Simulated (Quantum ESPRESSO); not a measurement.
# GaN (F-43m): modes at Γ and the response to a field, part 3 of 4

Which modes does GaN (F-43m) have at the zone centre?

Quantum ESPRESSO 7.5; DFT LDA, scalar-relativistic, plane waves, PseudoDojo norm-conserving pseudopotentials.

So far. Step 6 (Zone-centre analysis): The rule moves no optical mode by more than 0.1 cm⁻¹. Step 7 (Modes along a direction of q (1 0 0)): The field moves one mode, from 554 to 734 cm⁻¹; the others stay.

## Step 9: Linear response at Γ, volume × 0.94

It starts from a fresh copy of the ground state of step 8.

Contents of ph.in:

```
phonons
&inputph
   prefix = 'x'
   outdir = './tmp'
   fildyn = 's.dyn'
   tr2_ph = 1.0d-18
   epsil = .true.
/
0.000000000000 0.000000000000 0.000000000000
```

Run with:

```console
OMP_NUM_THREADS=1 mpirun -n 4 ph.x -nk 4 -in ph.in > ph.out
```

What it wrote:

```text
[banners, grids, parts of the stress and lines that vanish by symmetry left out]
[banner, memory and clock lines left out]
Program PHONON v.7.5

     ./tmp/x.save/

     IMPORTANT: XC functional enforced from input :
     Exchange-correlation= PW
                           (   1   4   0   0   0   0   0)
     Any further DFT definition will be discarded
     Please, verify this is what you really want

     G-vector sticks info

     Reading collected, re-writing distributed wavefunctions in ./tmp/

     Number and degeneracy of irreps per q-point
       N         xq(1)         xq(2)         xq(3)   N irreps
       1   0.000000000   0.000000000   0.000000000       2
        3   3

     Calculation of q =    0.0000000   0.0000000   0.0000000

     phonons

     bravais-lattice index     =            2
     lattice parameter (alat)  =       8.2428  a.u.
     unit-cell volume          =     140.0140 (a.u.)^3
     number of atoms/cell      =            2
     number of atomic types    =            2
     kinetic-energy cut-off    =      92.0000  Ry
     charge density cut-off    =     368.0000  Ry
     convergence threshold     =      1.0E-18
     beta                      =       0.7000
     number of iterations used =            4
     Exchange-correlation= PW
                           (   1   4   0   0   0   0   0)

     celldm(1)=    8.24285  celldm(2)=    0.00000  celldm(3)=    0.00000
     celldm(4)=    0.00000  celldm(5)=    0.00000  celldm(6)=    0.00000

     crystal axes: (cart. coord. in units of alat)
               a(1) = ( -0.5000  0.0000  0.5000 )
               a(2) = (  0.0000  0.5000  0.5000 )
               a(3) = ( -0.5000  0.5000  0.0000 )

     reciprocal axes: (cart. coord. in units 2 pi/alat)
               b(1) = ( -1.0000 -1.0000  1.0000 )
               b(2) = (  1.0000  1.0000  1.0000 )
               b(3) = ( -1.0000  1.0000 -1.0000 )

     Atoms inside the unit cell:

     Cartesian axes

     site n.  atom      mass           positions (alat units)
        1  Ga     69.7230   tau(    1) = (    0.00000    0.00000    0.00000  )
        2  N      14.0070   tau(    2) = (   -0.75000    0.75000    0.75000  )

     Computing dynamical matrix for
                    q = (   0.0000000   0.0000000   0.0000000 )

     25 Sym.Ops. (with q -> -q+G )

     G cutoff =  633.3479  (  16625 G-vectors)     FFT grid: ( 36, 36, 36)
     number of k points=    72
                       cart. coord. in units 2pi/alat
        k(    1) = (   0.0000000   0.0000000   0.0000000), wk =   0.0011574
        k(    2) = (  -0.0833333   0.0833333  -0.0833333), wk =   0.0092593
        k(    3) = (  -0.1666667   0.1666667  -0.1666667), wk =   0.0092593
        [... further k-points left out ...]

     PseudoPot. # 1 for Ga read from file:
     ./pseudo/Ga.upf
     Pseudo is Norm-conserving + core correction, Zval = 13.0
     Using radial grid of 1858 points,  6 beta functions with:
                l(1) =   0
                l(2) =   0
                l(3) =   1
                l(4) =   1
                l(5) =   2
                l(6) =   2

     PseudoPot. # 2 for N  read from file:
     ./pseudo/N.upf
     Pseudo is Norm-conserving + core correction, Zval =  5.0
     Using radial grid of 1058 points,  4 beta functions with:
                l(1) =   0
                l(2) =   0
                l(3) =   1
                l(4) =   1

     Mode symmetry, T_d (-43m)  point group:

     Electric field:
     Dielectric constant
     Born effective charges as d Force / d E

     Atomic displacements:
     There are    2 irreducible representations

     Representation     1      3 modes -  To be done

     Representation     2      3 modes -  To be done

     Alpha used in Ewald sum =   2.8000

     Electric Fields Calculation

      iter #   1   av.it.:   7.9
      thresh= 1.000E-02 alpha_mix =  0.700 |ddv_scf|^2 =  2.655E-08

      iter #   2   av.it.:  16.3
      thresh= 1.630E-05 alpha_mix =  0.700 |ddv_scf|^2 =  1.714E-09

      iter #   3   av.it.:  16.3
      thresh= 4.140E-06 alpha_mix =  0.700 |ddv_scf|^2 =  8.998E-11

      iter #   4   av.it.:  16.2
      thresh= 9.486E-07 alpha_mix =  0.700 |ddv_scf|^2 =  1.027E-12

      iter #   5   av.it.:  15.4
      thresh= 1.013E-07 alpha_mix =  0.700 |ddv_scf|^2 =  3.737E-14

      iter #   6   av.it.:  15.1
      thresh= 1.933E-08 alpha_mix =  0.700 |ddv_scf|^2 =  2.828E-16

      iter #   7   av.it.:  15.8
      thresh= 1.682E-09 alpha_mix =  0.700 |ddv_scf|^2 =  8.382E-18

      iter #   8   av.it.:  16.2
      thresh= 2.895E-10 alpha_mix =  0.700 |ddv_scf|^2 =  2.860E-20

     End of electric fields calculation

          Dielectric constant in cartesian axis

          (       5.474077800       0.000000000       0.000000000 )
          (       0.000000000       5.474077800       0.000000000 )
          (       0.000000000      -0.000000000       5.474077800 )

          Effective charges (d Force / dE) in cartesian axis without acoustic sum rule applied (asr)

           atom    1  Ga    Mean Z*:        2.61474
      Ex  (        2.61474        0.00000       -0.00000 )
      Ey  (        0.00000        2.61474       -0.00000 )
      Ez  (        0.00000       -0.00000        2.61474 )
           atom    2  N     Mean Z*:       -2.61492
      Ex  (       -2.61492       -0.00000        0.00000 )
      Ey  (       -0.00000       -2.61492        0.00000 )
      Ez  (       -0.00000        0.00000       -2.61492 )

          Effective charges Sum: Mean:       -0.00017
             -0.00017       -0.00000        0.00000
              0.00000       -0.00017       -0.00000
             -0.00000       -0.00000       -0.00017

          Effective charges (d Force / dE) in cartesian axis with asr applied:
           atom    1  Ga    Mean Z*:        2.61483
      E*x (        2.61483        0.00000       -0.00000 )
      E*y (        0.00000        2.61483       -0.00000 )
      E*z (        0.00000       -0.00000        2.61483 )
           atom    2  N     Mean Z*:       -2.61483
      E*x (       -2.61483       -0.00000        0.00000 )
      E*y (       -0.00000       -2.61483        0.00000 )
      E*z (       -0.00000        0.00000       -2.61483 )

     Representation #   1 modes #   1   2   3

     Self-consistent Calculation

      iter #   1   av.it.:   8.9
      thresh= 1.000E-02 alpha_mix =  0.700 |ddv_scf|^2 =  5.550E-07

      iter #   2   av.it.:  15.6
      thresh= 7.450E-05 alpha_mix =  0.700 |ddv_scf|^2 =  1.043E-08

      iter #   3   av.it.:  16.2
      thresh= 1.021E-05 alpha_mix =  0.700 |ddv_scf|^2 =  3.179E-10

      iter #   4   av.it.:  16.0
      thresh= 1.783E-06 alpha_mix =  0.700 |ddv_scf|^2 =  1.598E-11

      iter #   5   av.it.:  15.9
      thresh= 3.998E-07 alpha_mix =  0.700 |ddv_scf|^2 =  1.291E-13

      iter #   6   av.it.:  15.7
      thresh= 3.593E-08 alpha_mix =  0.700 |ddv_scf|^2 =  5.271E-16

[...]
End of self-consistent calculation

     Convergence has been achieved

     Representation #   2 modes #   4   5   6

     Self-consistent Calculation

[...]
iter #   2   av.it.:  16.8
      thresh= 2.642E-04 alpha_mix =  0.700 |ddv_scf|^2 =  9.204E-07

      iter #   3   av.it.:  16.2
      thresh= 9.594E-05 alpha_mix =  0.700 |ddv_scf|^2 =  3.167E-09

      iter #   4   av.it.:  16.3
      thresh= 5.627E-06 alpha_mix =  0.700 |ddv_scf|^2 =  1.854E-11

      iter #   5   av.it.:  15.9
      thresh= 4.306E-07 alpha_mix =  0.700 |ddv_scf|^2 =  6.022E-14

      iter #   6   av.it.:  15.9
      thresh= 2.454E-08 alpha_mix =  0.700 |ddv_scf|^2 =  1.010E-15

      iter #   7   av.it.:  15.8
      thresh= 3.179E-09 alpha_mix =  0.700 |ddv_scf|^2 =  7.655E-18

      iter #   8   av.it.:  15.8
      thresh= 2.767E-10 alpha_mix =  0.700 |ddv_scf|^2 =  8.966E-20

     End of self-consistent calculation

     Convergence has been achieved

     Number of q in the star =    1
     List of q in the star:
          1   0.000000000   0.000000000   0.000000000

          Dielectric constant in cartesian axis

          (       5.474077800       0.000000000       0.000000000 )
          (       0.000000000       5.474077800       0.000000000 )
          (       0.000000000      -0.000000000       5.474077800 )

          Effective charges (d Force / dE) in cartesian axis without acoustic sum rule applied (asr)

           atom    1  Ga    Mean Z*:        2.61474
      Ex  (        2.61474        0.00000       -0.00000 )
      Ey  (        0.00000        2.61474       -0.00000 )
      Ez  (        0.00000       -0.00000        2.61474 )
           atom    2  N     Mean Z*:       -2.61492
      Ex  (       -2.61492       -0.00000        0.00000 )
      Ey  (       -0.00000       -2.61492        0.00000 )
      Ez  (       -0.00000        0.00000       -2.61492 )

          Effective charges Sum: Mean:       -0.00017
             -0.00017       -0.00000        0.00000
              0.00000       -0.00017       -0.00000
             -0.00000       -0.00000       -0.00017

          Effective charges (d Force / dE) in cartesian axis with asr applied:
           atom    1  Ga    Mean Z*:        2.61483
      E*x (        2.61483        0.00000       -0.00000 )
      E*y (        0.00000        2.61483       -0.00000 )
      E*z (        0.00000       -0.00000        2.61483 )
           atom    2  N     Mean Z*:       -2.61483
      E*x (       -2.61483       -0.00000        0.00000 )
      E*y (       -0.00000       -2.61483        0.00000 )
      E*z (       -0.00000        0.00000       -2.61483 )

     Diagonalizing the dynamical matrix

     q = (    0.000000000   0.000000000   0.000000000 )

 **************************************************************************
     freq (    1) =      -0.069415 [THz] =      -2.315431 [cm-1]
     freq (    2) =      -0.069415 [THz] =      -2.315431 [cm-1]
     freq (    3) =      -0.069415 [THz] =      -2.315431 [cm-1]
     freq (    4) =      18.202829 [THz] =     607.181020 [cm-1]
     freq (    5) =      18.202829 [THz] =     607.181020 [cm-1]
     freq (    6) =      18.202829 [THz] =     607.181020 [cm-1]
 **************************************************************************

     Mode symmetry, T_d (-43m)  point group:

     freq (   1-   3) =         -2.3  [cm-1]   --> T_2  G_15 P_4   I+R
     freq (   4-   6) =        607.2  [cm-1]   --> T_2  G_15 P_4   I+R
```

Wall time 2.1 min (4 MPI ranks of Intel Xeon Platinum 8375C at 2.90GHz (Ice Lake), shared host); 8.6 min of CPU time.

This step gave:

```
miss of the charge sum rule                                       : 1.80e-4 e
largest acoustic frequency at the zone centre before the sum rule : -2.32 cm⁻¹
highest optical zone-centre mode (no LO-TO term)                  : 607.2 cm⁻¹
lowest optical zone-centre mode                                   : 607.2 cm⁻¹
mean high-frequency dielectric constant                           : 5.474
largest Born charge in size (third of the trace)                  : 2.615 e
```

Born charge (rows field, columns displacement), before the sum rule (e), principal values of the symmetric part by kind of site:

| atom | atoms with these values | low | middle | high | mean |
| --- | --- | --- | --- | --- | --- |
| Ga1 | 1 | 2.61 | 2.61 | 2.61 | 2.61 |
| N2 | 1 | -2.61 | -2.61 | -2.61 | -2.61 |

In full for N2:

```
-2.61  0.00  0.00
 0.00 -2.61  0.00
 0.00  0.00 -2.61
```

High-frequency dielectric tensor:

```
5.47 0.00 0.00
0.00 5.47 0.00
0.00 0.00 5.47
```

The highest optical mode without the LO-TO term lies at 607.2 cm⁻¹.

## Step 10: Self-consistent run for the response, volume × 0.97

Contents of scf.in:

```
&control
   calculation = 'scf'
   prefix = 'x'
   outdir = './tmp'
   pseudo_dir = './pseudo'
   tprnfor = .true.
   tstress = .true.
/
&system
   ibrav = 2
   celldm(1) = 8.32961824
   nat = 2
   ntyp = 2
   ecutwfc = 92.0
   occupations = 'fixed'
   nbnd = 11
/
&electrons
   conv_thr = 1.0d-12
   mixing_beta = 0.7
   electron_maxstep = 100
/
ATOMIC_SPECIES
 Ga     69.7230  Ga.upf
 N      14.0070  N.upf
ATOMIC_POSITIONS crystal
 Ga     0.000000000   0.000000000   0.000000000
 N      0.750000000   0.750000000   0.750000000
K_POINTS automatic
 12 12 12 0 0 0
```

Run with:

```console
OMP_NUM_THREADS=1 mpirun -n 4 pw.x -nk 4 -in scf.in > scf.out
```

What it wrote:

```text
[banners, grids, parts of the stress and lines that vanish by symmetry left out]
[banner, memory and clock lines left out]
Program PWSCF v.7.5

[...]
kinetic-energy cutoff     =      92.0000  Ry
     charge density cutoff     =     368.0000  Ry
     scf convergence threshold =      1.0E-12
[...]
Exchange-correlation= SLA  PW   NOGX NOGC
                           (   1   4   0   0   0   0   0)
[...]
24 Sym. Ops. (no inversion) found
[...]
number of k points=    72
[...]
End of self-consistent calculation
[...]
highest occupied, lowest unoccupied level (ev):    11.3352   13.5476
!    total energy              =    -173.54849425 Ry
[...]
convergence has been achieved in  16 iterations
[...]
atom    1 type  1   force =     0.00000000    0.00000000   -0.00000000
     atom    2 type  2   force =     0.00000000    0.00000000    0.00000000
     Total force =     0.000000     Total SCF correction =     0.000000
[...]
total   stress  (Ry/bohr**3)                   (kbar)     P=       66.34
[...]
XML data file, charge density, pseudopotentials, collected wavefunctions
```

Wall time 9.2 s (4 MPI ranks).

Read from the output:

```yaml
volume_per_atom: 10.71 Å³
pressure: 6.634 GPa
gap_on_the_k_mesh: 2.212 eV
```

## Step 11: Zone-centre response, volume × 0.97

It starts from a fresh copy of the ground state of step 10.

ph.in is that of step 9.

Run with:

```console
OMP_NUM_THREADS=1 mpirun -n 4 ph.x -nk 4 -in ph.in > ph.out
```

What it wrote:

```text
[banners, grids, parts of the stress and lines that vanish by symmetry left out]
[banner, memory and clock lines left out]
Program PHONON v.7.5

[...]
Exchange-correlation= PW
                           (   1   4   0   0   0   0   0)
[...]
kinetic-energy cut-off    =      92.0000  Ry
     charge density cut-off    =     368.0000  Ry
     convergence threshold     =      1.0E-18
[...]
Exchange-correlation= PW
                           (   1   4   0   0   0   0   0)
[...]
q = (   0.0000000   0.0000000   0.0000000 )
     25 Sym.Ops. (with q -> -q+G )
     G cutoff =  646.7527  (  17153 G-vectors)     FFT grid: ( 36, 36, 36)
     number of k points=    72
[...]
Mode symmetry, T_d (-43m)  point group:
[...]
Dielectric constant
[...]
End of electric fields calculation
          Dielectric constant in cartesian axis
          (       5.610644549       0.000000000       0.000000000 )
[...]
Ey  (       -0.00000        2.63023        0.00000 )
      Ez  (       -0.00000        0.00000        2.63023 )
           atom    2  N     Mean Z*:       -2.63054
      Ex  (       -2.63054       -0.00000        0.00000 )
      Ey  (       -0.00000       -2.63054       -0.00000 )
      Ez  (        0.00000       -0.00000       -2.63054 )
          Effective charges Sum: Mean:       -0.00032
[...]
Effective charges (d Force / dE) in cartesian axis with asr applied:
           atom    1  Ga    Mean Z*:        2.63039
[...]
atom    2  N     Mean Z*:       -2.63039
[...]
q = (    0.000000000   0.000000000   0.000000000 )
[...]
freq (    1) =      -0.033556 [THz] =      -1.119318 [cm-1]
     freq (    2) =      -0.033556 [THz] =      -1.119318 [cm-1]
     freq (    3) =      -0.033556 [THz] =      -1.119318 [cm-1]
     freq (    4) =      17.379080 [THz] =     579.703715 [cm-1]
     freq (    5) =      17.379080 [THz] =     579.703715 [cm-1]
     freq (    6) =      17.379080 [THz] =     579.703715 [cm-1]
[...]
Mode symmetry, T_d (-43m)  point group:
     freq (   1-   3) =         -1.1  [cm-1]   --> T_2  G_15 P_4   I+R
     freq (   4-   6) =        579.7  [cm-1]   --> T_2  G_15 P_4   I+R
```

Run time: 2.2 min. Hardware: 4 MPI ranks; 8.8 min of CPU time.

Numbers from this step:

```yaml
miss_of_the_charge_sum_rule: 3.10e-4 e
largest_acoustic_frequency_at_the_zone_centre_before_the_sum_rule: -1.12 cm⁻¹
highest_optical_zone_centre_mode_no_lo_to_term: 579.7 cm⁻¹
lowest_optical_zone_centre_mode: 579.7 cm⁻¹
mean_high_frequency_dielectric_constant: 5.611
largest_born_charge_in_size_third_of_the_trace: 2.631 e
```

Born charge (rows field, columns displacement), before the sum rule (e), principal values of the symmetric part by kind of site:

| atom | atoms with these values | low | middle | high | mean |
| --- | --- | --- | --- | --- | --- |
| Ga1 | 1 | 2.63 | 2.63 | 2.63 | 2.63 |
| N2 | 1 | -2.63 | -2.63 | -2.63 | -2.63 |

In full for N2:

```
-2.63  0.00  0.00
 0.00 -2.63  0.00
 0.00  0.00 -2.63
```

The highest optical mode without the LO-TO term lies at 579.7 cm⁻¹, -27.5 from the run before.

## Step 12: Self-consistent run for the response, volume × 1.03

scf.in: that of step 10 with these lines changed.

```diff
@@ -10,3 +10,3 @@
    ibrav = 2
-   celldm(1) = 8.32961824
+   celldm(1) = 8.4979387
    nat = 2
```

Run with:

```console
OMP_NUM_THREADS=1 mpirun -n 4 pw.x -nk 4 -in scf.in > scf.out
```

What it wrote:

```text
[banners, grids, parts of the stress and lines that vanish by symmetry left out]
[banner, memory and clock lines left out]
Program PWSCF v.7.5

[...]
kinetic-energy cutoff     =      92.0000  Ry
     charge density cutoff     =     368.0000  Ry
     scf convergence threshold =      1.0E-12
[...]
Exchange-correlation= SLA  PW   NOGX NOGC
                           (   1   4   0   0   0   0   0)
[...]
24 Sym. Ops. (no inversion) found
[...]
number of k points=    72
[...]
End of self-consistent calculation
[...]
highest occupied, lowest unoccupied level (ev):    10.3301   12.1444
!    total energy              =    -173.54861899 Ry
[...]
convergence has been achieved in  14 iterations
[...]
atom    1 type  1   force =     0.00000000    0.00000000    0.00000000
     atom    2 type  2   force =     0.00000000    0.00000000    0.00000000
     Total force =     0.000000     Total SCF correction =     0.000000
[...]
total   stress  (Ry/bohr**3)                   (kbar)     P=      -55.89
[...]
XML data file, charge density, pseudopotentials, collected wavefunctions
```

Wall time 11 s (4 MPI ranks); 44 s of CPU time.

This step gave:

| Item | Value |
| --- | --- |
| volume per atom | 11.37 Å³ |
| pressure | -5.589 GPa |
| gap on the k-mesh | 1.814 eV |

## Step 13: Zone-centre response, volume × 1.03

It starts from a fresh copy of the ground state of step 12.

ph.in is that of step 11.

Run with:

```console
OMP_NUM_THREADS=1 mpirun -n 4 ph.x -nk 4 -in ph.in > ph.out
```

What it wrote:

```text
[banners, grids, parts of the stress and lines that vanish by symmetry left out]
[banner, memory and clock lines left out]
Program PHONON v.7.5

[...]
Exchange-correlation= PW
                           (   1   4   0   0   0   0   0)
[...]
kinetic-energy cut-off    =      92.0000  Ry
     charge density cut-off    =     368.0000  Ry
     convergence threshold     =      1.0E-18
[...]
Exchange-correlation= PW
                           (   1   4   0   0   0   0   0)
[...]
q = (   0.0000000   0.0000000   0.0000000 )
     25 Sym.Ops. (with q -> -q+G )
     G cutoff =  673.1553  (  18197 G-vectors)     FFT grid: ( 40, 40, 40)
     number of k points=    72
[...]
Mode symmetry, T_d (-43m)  point group:
[...]
Dielectric constant
[...]
End of electric fields calculation
          Dielectric constant in cartesian axis
          (       5.937902477      -0.000000000       0.000000000 )
[...]
Ey  (        0.00000        2.65994       -0.00000 )
      Ez  (        0.00000       -0.00000        2.65994 )
           atom    2  N     Mean Z*:       -2.66075
      Ex  (       -2.66075       -0.00000        0.00000 )
      Ey  (       -0.00000       -2.66075        0.00000 )
      Ez  (        0.00000        0.00000       -2.66075 )
          Effective charges Sum: Mean:       -0.00081
[...]
Effective charges (d Force / dE) in cartesian axis with asr applied:
           atom    1  Ga    Mean Z*:        2.66035
[...]
atom    2  N     Mean Z*:       -2.66035
[...]
q = (    0.000000000   0.000000000   0.000000000 )
[...]
freq (    1) =       0.057375 [THz] =       1.913833 [cm-1]
     freq (    2) =       0.057375 [THz] =       1.913833 [cm-1]
     freq (    3) =       0.057375 [THz] =       1.913833 [cm-1]
     freq (    4) =      15.879708 [THz] =     529.690035 [cm-1]
     freq (    5) =      15.879708 [THz] =     529.690035 [cm-1]
     freq (    6) =      15.879708 [THz] =     529.690035 [cm-1]
[...]
Mode symmetry, T_d (-43m)  point group:
     freq (   1-   3) =          1.9  [cm-1]   --> T_2  G_15 P_4   I+R
     freq (   4-   6) =        529.7  [cm-1]   --> T_2  G_15 P_4   I+R
```

Run time: 3.1 min. Hardware: 4 MPI ranks; 13 min of CPU time.

This step gave:

```yaml
miss_of_the_charge_sum_rule: 8.10e-4 e
largest_acoustic_frequency_at_the_zone_centre_before_the_sum_rule: 1.91 cm⁻¹
highest_optical_zone_centre_mode_no_lo_to_term: 529.7 cm⁻¹
lowest_optical_zone_centre_mode: 529.7 cm⁻¹
mean_high_frequency_dielectric_constant: 5.938
largest_born_charge_in_size_third_of_the_trace: 2.661 e
```

Born charge (rows field, columns displacement), before the sum rule (e), principal values of the symmetric part by kind of site:

| atom | atoms with these values | low | middle | high | mean |
| --- | --- | --- | --- | --- | --- |
| Ga1 | 1 | 2.66 | 2.66 | 2.66 | 2.66 |
| N2 | 1 | -2.66 | -2.66 | -2.66 | -2.66 |

In full for Ga1:

```
2.66 0.00 0.00
0.00 2.66 0.00
0.00 0.00 2.66
```

The highest optical mode without the LO-TO term lies at 529.7 cm⁻¹, -50.0 from the run before.

(Continued in part 4 of 4.)

[Host names and launcher messages were left out of these logs when they were recorded.]

[Logs are printed without paths, hosts, clocks, repeated set-up lines and the standing remarks that a program may print on its own settings, such as how far it seeks lower states.]

[Hosts, paths, dates, database ids (printed as entryN), source tags and the programs' standing remarks are cut or masked in the printed files.]
